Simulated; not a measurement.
Input and command of a calculation (plane waves; scalar-relativistic PAW potentials unless the input names others):

```yaml
crystal:
  lattice:
    - [3.3347353879, 0.0, 0.0]
    - [-1.6673676939, 2.8879655608, 0.0]
    - [0.0, 0.0, 28.0]
  atoms:
    - { symbol: Ga, position: [0.3333333333, 0.6666666667, 0.5] }
    - { symbol: "N", position: [0.6666666667, 0.3333333333, 0.5] }
  periodic: [true, true, false]
basis:
  ecutwfc: 420
kpoints:
  mp_grid: { grid: [12, 12, 1] }
hamiltonian:
  xc: pbe
  dispersion: d3bj
  hubbard: { sites: [{ species: Ga, l: f, u_eff: 30.0 }] }
scf:
  occupations: { method: gaussian, width: 0.02 }
  max_iter: 75
output:
  forces: true
  eigenvalues: true
  stress: true
```

```bash
dft run input.yaml --threads 1 --pin off --max-ram 2560MiB --backend cpu --events-out ev --progress --plain --runs-dir out
```

**Question.** Will this input run?

**Answer.** The program refuses it, because of a U on a shell that isn't there (hamiltonian.hubbard: not typed → {"sites": [{"species": "Ga", "l": "f", "u_eff": 30.0}]}). Without that key it is accepted.

Abridged log:
```
Error: inconsistent input (hamiltonian.hubbard.sites[].l, hamiltonian.hubbard.sites[].shell): the file of Ga doesn't list 4f, and it can't be added: PBE doesn't bind the shell 4f of the free atom, whose level lies at +1.02 eV. Type an atom or ion with it (hamiltonian.pseudopotentials.projection_atoms), take another file or name another shell
```